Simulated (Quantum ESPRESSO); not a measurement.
# Tuning the work function of Mo(100), part 4 of 8

Aim: how a monolayer of each of several elements shifts the work function of Mo(100).

Quantum ESPRESSO 7.5; plane-wave DFT, PBE, GBRV ultrasoft pseudopotentials.

So far. Step 5 (Projections on atomic orbitals, clean face): The atomic orbitals miss 0.1 % of the occupied states; for empty states the projections can miss much more. Step 6 (Relaxation with pw.x, S overlayer): The relaxation lowers the energy by 33 meV an atom. On the free atoms the largest force ends at 0.005 eV/Å.

### 7. Self-consistent run, S overlayer

File S.esm.in:

```
&control
  prefix = 'S.esm'
  outdir = './out'
  pseudo_dir = './pseudo'
  calculation = 'scf'
  tprnfor = .true.
/
&system
  ibrav = 0
  nat = 6
  ntyp = 2
  ecutwfc = 40
  ecutrho = 200
  occupations = 'smearing'
  smearing = 'mv'
  degauss = 0.02
  assume_isolated = 'esm'
  esm_bc = 'bc1'
/
&electrons
  conv_thr = 1e-07
  mixing_beta = 0.4
  electron_maxstep = 120
  mixing_mode = 'local-TF'
/
ATOMIC_SPECIES
  Mo  95.9500  mo_pbe_v1.uspp.F.UPF
  S   32.0600  s_pbe_v1.4.uspp.F.UPF
CELL_PARAMETERS angstrom
  3.15000000000000 0.00000000000000 0.00000000000000
  0.00000000000000 3.15000000000000 0.00000000000000
  0.00000000000000 0.00000000000000 25.30000000000000
ATOMIC_POSITIONS crystal
  Mo  0.000000000000 0.000000000000 -0.147462101550
  Mo  0.500000000000 0.500000000000 -0.085209137150
  Mo  0.000000000000 0.000000000000 -0.022956172650
  Mo  0.500000000000 0.500000000000 0.036149415150
  Mo  0.000000000000 0.000000000000 0.103854264650
  S   0.500000000000 0.500000000000 0.147462101550
K_POINTS automatic
  8 8 1 0 0 0
```

Run with:

```bash
$ OMP_NUM_THREADS=1 mpirun -n 4 pw.x -nk 4 -in S.esm.in > S.esm.out
```

Log:

```text
[banner, memory and clock lines left out]
Program PWSCF v.7.5 starts
[citation notice left out]

[...]
Message from routine setup:
[...]
bravais-lattice index     =            0
     lattice parameter (alat)  =       5.9526  a.u.
     unit-cell volume          =    1694.0968 (a.u.)^3
     number of atoms/cell      =            6
     number of atomic types    =            2
     number of electrons       =        76.00
     number of Kohn-Sham states=           46
     kinetic-energy cutoff     =      40.0000  Ry
     charge density cutoff     =     200.0000  Ry
     scf convergence threshold =      1.0E-07
     mixing beta               =       0.4000
     number of iterations used =            8  local-TF  mixing
     Exchange-correlation=  SLA  PW   PBX  PBC
                           (   1   4   3   4   0   0   0)

     Effective Screening Medium Method
     Boundary Conditions: Vacuum-Slab-Vacuum
     total charge in unit cell        =   0.0000
     grid points for fit at edges     =        4

[...]
PseudoPot. # 1 for Mo read from file:
     ./pseudo/mo_pbe_v1.uspp.F.UPF
     Pseudo is Ultrasoft + core correction, Zval = 14.0
     Generated by new atomic code, or converted to UPF format
     Using radial grid of  889 points,  6 beta functions with:
                l(1) =   0
                l(2) =   0
                l(3) =   1
                l(4) =   1
                l(5) =   2
                l(6) =   2
     Q(r) pseudized with  6 coefficients,  rinner =    1.000   1.000   1.000
                                                       1.000   1.000

     PseudoPot. # 2 for S  read from file:
     ./pseudo/s_pbe_v1.4.uspp.F.UPF
     Pseudo is Ultrasoft + core correction, Zval =  6.0
     Generated by new atomic code, or converted to UPF format
     Using radial grid of  907 points,  6 beta functions with:
                l(1) =   0
                l(2) =   0
                l(3) =   1
                l(4) =   1
                l(5) =   2
                l(6) =   2
     Q(r) pseudized with  8 coefficients,  rinner =    1.300   1.300   1.300
                                                       1.300   1.300

     atomic species   valence    mass     pseudopotential
     Mo               14.00    95.95000     Mo( 1.00)
     S                 6.00    32.06000     S ( 1.00)

      8 Sym. Ops. (no inversion) found

[...]
number of k points=    15  Marzari-Vanderbilt smearing, width (Ry)=  0.0200
[...]
Dense  grid:    80871 G-vectors     FFT dimensions: (  27,  27, 216)

     Smooth grid:    57637 G-vectors     FFT dimensions: (  24,  24, 200)

     Initial potential from superposition of free atoms

     starting charge      75.9946, renormalised to      76.0000

     negative rho (up, down):  5.693E-03 0.000E+00
     Starting wfcs are   69 randomized atomic wfcs

     per-process dynamical memory:    75.8 Mb

     Self-consistent Calculation

     iteration #  1     ecut=    40.00 Ry     beta= 0.40
     Davidson diagonalization with overlap
     ethr =  1.00E-02,  avg # of iterations =  1.1

     negative rho (up, down):  3.148E-03 0.000E+00

     total energy              =    -720.49970475 Ry
     estimated scf accuracy    <       4.18081555 Ry

     iteration #  2     ecut=    40.00 Ry     beta= 0.40
[...]
negative rho (up, down):  1.354E-03 0.000E+00

[...]
total energy              =    -720.51513602 Ry
     estimated scf accuracy    <       1.52246026 Ry

     iteration #  3     ecut=    40.00 Ry     beta= 0.40
[...]
negative rho (up, down):  6.203E-04 0.000E+00

[...]
total energy              =    -720.53014698 Ry
     estimated scf accuracy    <       0.43749875 Ry

     iteration #  4     ecut=    40.00 Ry     beta= 0.40
[...]
negative rho (up, down):  4.700E-04 0.000E+00

[...]
total energy              =    -720.66883912 Ry
     estimated scf accuracy    <       0.20926151 Ry

     iteration #  5     ecut=    40.00 Ry     beta= 0.40
[...]
negative rho (up, down):  2.282E-04 0.000E+00

[...]
total energy              =    -720.62728674 Ry
     estimated scf accuracy    <       0.17402429 Ry

     iteration #  6     ecut=    40.00 Ry     beta= 0.40
[...]
negative rho (up, down):  1.179E-04 0.000E+00

[...]
total energy              =    -720.67416293 Ry
     estimated scf accuracy    <       0.07438215 Ry

[...]
iteration # 43     ecut=    40.00 Ry     beta= 0.40
[...]
negative rho (up, down):  6.131E-03 0.000E+00

[...]
total energy              =    -720.67870999 Ry
     estimated scf accuracy    <       0.00000165 Ry

     iteration # 44     ecut=    40.00 Ry     beta= 0.40
[...]
negative rho (up, down):  6.040E-03 0.000E+00

[...]
total energy              =    -720.67871734 Ry
     estimated scf accuracy    <       0.00000140 Ry

     iteration # 45     ecut=    40.00 Ry     beta= 0.40
[...]
negative rho (up, down):  5.982E-03 0.000E+00

[...]
total energy              =    -720.67874050 Ry
     estimated scf accuracy    <       0.00000033 Ry

     iteration # 46     ecut=    40.00 Ry     beta= 0.40
[...]
negative rho (up, down):  5.954E-03 0.000E+00

[...]
End of self-consistent calculation

          k = 0.0000 0.0000 0.0000 (  7181 PWs)   bands (ev):

   -65.6912 -65.5128 -65.2528 -65.1517 -64.9371 -39.8294 -39.8130 -39.8130
   -39.7137 -39.6345 -39.6345 -39.4793 -39.2640 -39.2640 -39.1937 -38.9572
   -38.9572 -38.8664 -38.7202 -38.7202 -19.2083 -10.9472 -10.2892  -9.4077
    -9.1077  -8.7517  -8.3532  -7.7289  -7.2736  -7.2736  -7.1223  -5.5527
    -5.5527  -5.4052  -5.1324  -5.1324  -5.1314  -4.5178  -4.3246  -4.0796
    -4.0796  -3.5701  -3.2592  -3.0672  -2.7456  -2.3824

          k = 0.0000 0.1250 0.0000 (  7196 PWs)   bands (ev):

   -65.6848 -65.4990 -65.2474 -65.1587 -64.9411 -39.8895 -39.8723 -39.7927
   -39.7309 -39.6623 -39.6139 -39.4366 -39.3502 -39.2529 -39.1025 -39.0216
   -38.9748 -38.8345 -38.7409 -38.7400 -19.0619 -10.7174 -10.0520  -9.2036
    -9.0490  -8.6423  -8.4450  -7.8497  -7.4555  -7.4164  -6.7701  -6.0159
    -5.7627  -5.7476  -5.1826  -5.0938  -4.8513  -4.6536  -4.3527  -4.0018
    -3.8006  -3.3145  -3.1228  -3.1179  -2.9792  -2.6199

[...]
the Fermi energy is    -4.3011 ev

!    total energy              =    -720.67875208 Ry
     estimated scf accuracy    <       0.00000006 Ry
     smearing contrib. (-TS)   =       0.00095230 Ry
     internal energy E=F+TS    =    -720.67970438 Ry

     The total energy is F=E-TS. E is the sum of the following terms:
     one-electron contribution =   10953.53028029 Ry
     hartree contribution      =   -5498.30917643 Ry
     xc contribution           =    -105.10255238 Ry
     ewald contribution        =   -6070.79825586 Ry

     convergence has been achieved in  46 iterations

     negative rho (up, down):  5.954E-03 0.000E+00

     Forces acting on atoms (cartesian axes, Ry/au):

     atom    1 type  1   force =     0.00000000    0.00000000    0.05931849
     atom    2 type  1   force =     0.00000000    0.00000000   -0.06415853
     atom    3 type  1   force =     0.00000000    0.00000000    0.00488072
     atom    4 type  1   force =     0.00000000    0.00000000   -0.00007537
     atom    5 type  1   force =     0.00000000    0.00000000    0.00032334
     atom    6 type  2   force =     0.00000000    0.00000000   -0.00016485

     Total force =     0.087515     Total SCF correction =     0.001786

[...]
```

The job ended after 3.9 min (4 MPI ranks of Arm Neoverse N1, shared host; peak memory 0.7 GiB; 16 min of CPU time).

Read from the output:

| Property | Result |
| --- | --- |
| free energy | -9805.3339 eV |
| Fermi energy | -4.301 eV |
| vacuum line at the lower end of the cell, over the Fermi level | 3.988 eV |
| vacuum line at the upper end of the cell, over the Fermi level | 4.614 eV |

The potential energy, planar mean oscillates, so the rows of the table below give means over windows of 1.53 Å about each position, cut where the curve ends. Its maxima inside the range that stand out by 2 % of the span (Å: eV): -2.9: -7.83, -1.4: -8.52, 0.1: -10.1, 1.8: -6.18. Its minima: -3.8: -23.4, -2.1: -23.8, -0.6: -24.2, 0.9: -23.9, 2.7: -25.2.

Electrostatic potential energy of an electron; zero at the Fermi level. Table of potential energy, planar mean by z; means over each step:

```tsv
z (Å)	potential energy, planar mean (eV)
-11.88	3.99
-10.36	3.99
-8.83	3.99
-7.30	3.96
-5.77	3.31
-4.24	-11.0
-2.71	-15.7
-1.18	-16.1
0.35	-17.1
1.88	-14.2
3.41	-15.9
4.94	2.27
6.47	4.59
8.00	4.61
9.53	4.61
11.06	4.61
```

The covered face stands at 4.61 eV against 3.91 eV when clean.

Inside the slab this potential holds the local part of the pseudopotentials, which can be repulsive at the nuclei; only its value in the vacuum has a meaning of its own.

### 8. Projected density of states, S overlayer

File S.pdos.in:

```
&projwfc
  prefix = 'S.esm'
  outdir = './out'
  filpdos = 'S.pdos'
  Emin = -12.301
  Emax = -0.301
  DeltaE = 0.1
  ngauss = 0
  degauss = 0.01
/
```

Run with:

```bash
$ OMP_NUM_THREADS=1 mpirun -n 4 projwfc.x -in S.pdos.in > S.pdos.out
```

Log:

```text
[banner, memory and clock lines left out]
Program PROJWFC v.7.5 starts

          URL

     ./out/S.esm.save/

     IMPORTANT: XC functional enforced from input :
     Exchange-correlation= PBE
                           (   1   4   3   4   0   0   0)
     Any further DFT definition will be discarded
     Please, verify this is what you really want

     negative rho (up, down):  5.954E-03 0.000E+00

     Gaussian broadening (read from input): ngauss,degauss=   0    0.010000

     Calling projwave ....
     one sub-group per band group will be used

     linear algebra parallelized on   4 procs

  Problem Sizes
  natomwfc =           69
  nx       =           35
  nbnd     =           46
  nkstot   =           15
  npwx     =         1903
  nkb      =          108

     Atomic states used for projection
     (read from pseudopotential files):

     state #   1: atom   1 (Mo ), wfc  1 (l=0 m= 1)
     state #   2: atom   1 (Mo ), wfc  2 (l=1 m= 1)
     state #   3: atom   1 (Mo ), wfc  2 (l=1 m= 2)
     state #   4: atom   1 (Mo ), wfc  2 (l=1 m= 3)
     state #   5: atom   1 (Mo ), wfc  3 (l=2 m= 1)
     state #   6: atom   1 (Mo ), wfc  3 (l=2 m= 2)
     state #   7: atom   1 (Mo ), wfc  3 (l=2 m= 3)
     state #   8: atom   1 (Mo ), wfc  3 (l=2 m= 4)
     state #   9: atom   1 (Mo ), wfc  3 (l=2 m= 5)
     state #  10: atom   1 (Mo ), wfc  4 (l=0 m= 1)
     state #  11: atom   1 (Mo ), wfc  5 (l=1 m= 1)
     state #  12: atom   1 (Mo ), wfc  5 (l=1 m= 2)
     state #  13: atom   1 (Mo ), wfc  5 (l=1 m= 3)
     state #  14: atom   2 (Mo ), wfc  1 (l=0 m= 1)
     state #  15: atom   2 (Mo ), wfc  2 (l=1 m= 1)
     state #  16: atom   2 (Mo ), wfc  2 (l=1 m= 2)
     state #  17: atom   2 (Mo ), wfc  2 (l=1 m= 3)
     state #  18: atom   2 (Mo ), wfc  3 (l=2 m= 1)
     state #  19: atom   2 (Mo ), wfc  3 (l=2 m= 2)
     state #  20: atom   2 (Mo ), wfc  3 (l=2 m= 3)
     state #  21: atom   2 (Mo ), wfc  3 (l=2 m= 4)
     state #  22: atom   2 (Mo ), wfc  3 (l=2 m= 5)
     state #  23: atom   2 (Mo ), wfc  4 (l=0 m= 1)
     state #  24: atom   2 (Mo ), wfc  5 (l=1 m= 1)
     state #  25: atom   2 (Mo ), wfc  5 (l=1 m= 2)
     state #  26: atom   2 (Mo ), wfc  5 (l=1 m= 3)
     state #  27: atom   3 (Mo ), wfc  1 (l=0 m= 1)
     state #  28: atom   3 (Mo ), wfc  2 (l=1 m= 1)
     state #  29: atom   3 (Mo ), wfc  2 (l=1 m= 2)
     state #  30: atom   3 (Mo ), wfc  2 (l=1 m= 3)
     state #  31: atom   3 (Mo ), wfc  3 (l=2 m= 1)
     state #  32: atom   3 (Mo ), wfc  3 (l=2 m= 2)
     state #  33: atom   3 (Mo ), wfc  3 (l=2 m= 3)
     state #  34: atom   3 (Mo ), wfc  3 (l=2 m= 4)
     state #  35: atom   3 (Mo ), wfc  3 (l=2 m= 5)
     state #  36: atom   3 (Mo ), wfc  4 (l=0 m= 1)
     state #  37: atom   3 (Mo ), wfc  5 (l=1 m= 1)
     state #  38: atom   3 (Mo ), wfc  5 (l=1 m= 2)
     state #  39: atom   3 (Mo ), wfc  5 (l=1 m= 3)
     state #  40: atom   4 (Mo ), wfc  1 (l=0 m= 1)
     state #  41: atom   4 (Mo ), wfc  2 (l=1 m= 1)
     state #  42: atom   4 (Mo ), wfc  2 (l=1 m= 2)
     state #  43: atom   4 (Mo ), wfc  2 (l=1 m= 3)
     state #  44: atom   4 (Mo ), wfc  3 (l=2 m= 1)
     state #  45: atom   4 (Mo ), wfc  3 (l=2 m= 2)
     state #  46: atom   4 (Mo ), wfc  3 (l=2 m= 3)
     state #  47: atom   4 (Mo ), wfc  3 (l=2 m= 4)
     state #  48: atom   4 (Mo ), wfc  3 (l=2 m= 5)
     state #  49: atom   4 (Mo ), wfc  4 (l=0 m= 1)
     state #  50: atom   4 (Mo ), wfc  5 (l=1 m= 1)
     state #  51: atom   4 (Mo ), wfc  5 (l=1 m= 2)
     state #  52: atom   4 (Mo ), wfc  5 (l=1 m= 3)
     state #  53: atom   5 (Mo ), wfc  1 (l=0 m= 1)
     state #  54: atom   5 (Mo ), wfc  2 (l=1 m= 1)
     state #  55: atom   5 (Mo ), wfc  2 (l=1 m= 2)
     state #  56: atom   5 (Mo ), wfc  2 (l=1 m= 3)
     state #  57: atom   5 (Mo ), wfc  3 (l=2 m= 1)
     state #  58: atom   5 (Mo ), wfc  3 (l=2 m= 2)
     state #  59: atom   5 (Mo ), wfc  3 (l=2 m= 3)
     state #  60: atom   5 (Mo ), wfc  3 (l=2 m= 4)
     state #  61: atom   5 (Mo ), wfc  3 (l=2 m= 5)
     state #  62: atom   5 (Mo ), wfc  4 (l=0 m= 1)
     state #  63: atom   5 (Mo ), wfc  5 (l=1 m= 1)
     state #  64: atom   5 (Mo ), wfc  5 (l=1 m= 2)
     state #  65: atom   5 (Mo ), wfc  5 (l=1 m= 3)
     state #  66: atom   6 (S  ), wfc  1 (l=0 m= 1)
     state #  67: atom   6 (S  ), wfc  2 (l=1 m= 1)
     state #  68: atom   6 (S  ), wfc  2 (l=1 m= 2)
     state #  69: atom   6 (S  ), wfc  2 (l=1 m= 3)

[... projections of each state ...]
Lowdin Charges:

     Atom #   1: total charge =  13.9278, s =  2.3098,
     Atom #   1: total charge =  13.9278, p =  6.6919, pz=  2.1597, px=  2.2661, py=  2.2661,
     Atom #   1: total charge =  13.9278, d =  4.9262, dz2=  0.8310, dxz=  1.0542, dyz=  1.0542, dx2-y2=  0.9288, dxy=  1.0579,
     Atom #   2: total charge =  14.0459, s =  2.2493,
     Atom #   2: total charge =  14.0459, p =  6.9667, pz=  2.3400, px=  2.3133, py=  2.3133,
     Atom #   2: total charge =  14.0459, d =  4.8299, dz2=  0.7789, dxz=  1.1015, dyz=  1.1015, dx2-y2=  0.7859, dxy=  1.0620,
     Atom #   3: total charge =  13.9773, s =  2.2282,
     Atom #   3: total charge =  13.9773, p =  6.9255, pz=  2.3124, px=  2.3065, py=  2.3065,
     Atom #   3: total charge =  13.9773, d =  4.8236, dz2=  0.7647, dxz=  1.0919, dyz=  1.0919, dx2-y2=  0.8109, dxy=  1.0641,
     Atom #   4: total charge =  14.0530, s =  2.2321,
     Atom #   4: total charge =  14.0530, p =  6.9321, pz=  2.2928, px=  2.3197, py=  2.3197,
     Atom #   4: total charge =  14.0530, d =  4.8888, dz2=  0.7916, dxz=  1.1053, dyz=  1.1053, dx2-y2=  0.7860, dxy=  1.1006,
     Atom #   5: total charge =  14.2594, s =  2.2661,
     Atom #   5: total charge =  14.2594, p =  6.9877, pz=  2.3225, px=  2.3326, py=  2.3326,
     Atom #   5: total charge =  14.2594, d =  5.0056, dz2=  0.9201, dxz=  1.1067, dyz=  1.1067, dx2-y2=  0.9756, dxy=  0.8965,
     Atom #   6: total charge =   5.5865, s =  1.5128,
     Atom #   6: total charge =   5.5865, p =  4.0737, pz=  1.3835, px=  1.3451, py=  1.3451,
     Atom #   6: total charge =   5.5865, d =  0.0000, dz2=  0.0000, dxz=  0.0000, dyz=  0.0000, dx2-y2=  0.0000, dxy=  0.0000,
     Spilling Parameter:   0.0020

Note: The following floating-point exceptions are signalling: IEEE_DIVIDE_BY_ZERO IEEE_UNDERFLOW_FLAG
Note: The following floating-point exceptions are signalling: IEEE_DIVIDE_BY_ZERO IEEE_UNDERFLOW_FLAG
Note: The following floating-point exceptions are signalling: IEEE_DIVIDE_BY_ZERO IEEE_UNDERFLOW_FLAG
Note: The following floating-point exceptions are signalling: IEEE_DIVIDE_BY_ZERO IEEE_UNDERFLOW_FLAG
```

Run time: 2.2 s. Hardware: 4 MPI ranks; peak memory 0.22 GiB.

Numbers from this step:

* spilling of the projection: 0.002

Projected DOS an atom over height of the atomic layer and energy from the Fermi level. Columns are the atomic layers from the bottom up.

Ten even steps from '_' (0.00 states/eV) to '@' (3.06 states/eV), each cell a mean:
```
++--====--..
==::::--==__
==......--__
@@::..::==__
**::..----..
--::....::__
==--------__
======--::__
--======--__
--**==++--..
==**++==::..
::==++--::::
..--==------
..--++==::::
__..::::....
______..::--
________::--
________::==
________..::
__________..
____________
____________
```
Columns: height of the atomic layer (Å) from -3.73 to 3.73 (not evenly spaced); rows upwards: energy from the Fermi level (eV) from -8.00 to 1.20.

The atomic orbitals miss 0.2 % of the occupied states; for empty states the projections can miss much more.

(Part 4 of 8 ends here.)

[Logs are printed without paths, hosts, clocks, repeated set-up lines and the standing remarks that a program may print on its own settings, such as how far it seeks lower states.]

[Hosts, paths, dates, database ids (printed as entryN), source tags and the programs' standing remarks are cut or masked in the printed files.]

[Maps of the electrostatic potential energy from the unnamed code leave out the sawtooth potential of an applied field or a dipole correction, so their vacuum need not be flat; planar profiles and work functions include it.]
